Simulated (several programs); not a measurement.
## Many methods on one cell: GeH (chair-type functionalised monolayer)

GeH as a chair-type functionalised monolayer, relaxed with r2SCAN in the unnamed code, was computed with several methods. In-plane lattice: a = 4.012 Å, b = 4.012 Å, γ = 120.0°; thickness between the outer nuclei 3.80 Å. Ge has 1 H at 1.53 Å and 3 Ge at 2.43 Å; H has 1 Ge at 1.53 Å. Values at 0 K without nuclear motion; spin polarisation is off, and the phase may be a hypothetical one.

```cif
data_structure
_symmetry_space_group_name_H-M 'P 1'
_symmetry_Int_Tables_number 1
_cell_length_a 4.0118
_cell_length_b 4.0118
_cell_length_c 31.3716
_cell_angle_alpha 90.000
_cell_angle_beta 90.000
_cell_angle_gamma 120.000
_cell_volume 437.27
loop_
_atom_site_label
_atom_site_type_symbol
_atom_site_fract_x
_atom_site_fract_y
_atom_site_fract_z
_atom_site_occupancy
Ge1 Ge 0.33333 0.66667 0.33046 1
Ge2 Ge 0.66667 0.33333 0.30706 1
H1 H 0.33333 0.66667 0.37938 1
H2 H 0.66667 0.33333 0.25814 1
```
The sheet repeats along a and b alone.

Gaps and times are for a single point on this cell. Times are rough, from shared hosts (AMD EPYC 7R13 Processor; Arm Neoverse V1; NVIDIA H100 80GB HBM3), and each method has its own mesh and cell size. PM6 (MOPAC), PM7 (MOPAC), GFN1-xTB (tblite), GFN2-xTB (tblite) treat a cluster of cells at its zone centre, which samples few k points: where these miss a band edge, the gap comes out too large for that reason alone. Gaps from k meshes are read at a limited set of points (mesh, symmetry points, PBE's band edges), so each method's own least gap may be somewhat smaller. xTB and the PM methods were fitted mostly to molecules, and can miss a solid's gap by electronvolts. Minimal bases can be far off for gaps. Times of the plane-wave ladder aren't listed, since it ran on unlike processors and cards. GLLB-SC's gap includes the derivative discontinuity. d marks a direct gap, i an indirect one (no mark: not told apart), a dash a value that wasn't computed or didn't pass its checks.

| method | kind | gap (eV) | atoms computed | processor time |
| --- | --- | --- | --- | --- |
| PM6 (MOPAC) | semi-empirical | 6.57 | cluster | – |
| PM7 (MOPAC) | semi-empirical | 4.65 | cluster | – |
| GFN1-xTB (tblite) | tight binding | 1.44 | cluster | – |
| GFN2-xTB (tblite) | tight binding | 1.31 | cluster | – |
| light PBE (260 eV and a coarse mesh) | light plane-wave | 1.20 d | 4 | 3 s |
| PBE/single zeta (GPAW) | small basis | 1.40 d | 4 | – |
| LDA | semilocal | 1.08 d | 4 | – |
| PBE | semilocal | 1.22 d | 4 | – |
| PBE+SOC | semilocal | 1.13 d | 4 | – |
| r2SCAN | semilocal | 1.55 d | 4 | – |
| GLLB-SC (GPAW) | model potential | 1.91 | 4 | – |
| Hartree-Fock | exact exchange | 7.28 d | 4 | – |
| r2SCAN0 | hybrid | 2.75 d | 4 | – |
| HSE06 | hybrid | 1.97 d | 4 | – |
| PBE0 | hybrid | 2.60 d | 4 | – |
| HSE06+SOC | hybrid | 1.87 d | 4 | – |

Against HSE06 (1.97 eV) and with closed or daggered gaps left aside, the nearest gap at the points sampled is that of GLLB-SC (GPAW) (-0.06 eV) and the farthest that of Hartree-Fock (+5.31 eV). HSE06 is only a yardstick of convenience, and nearness to it can be luck.

Only the rows marked +SOC include spin-orbit coupling.
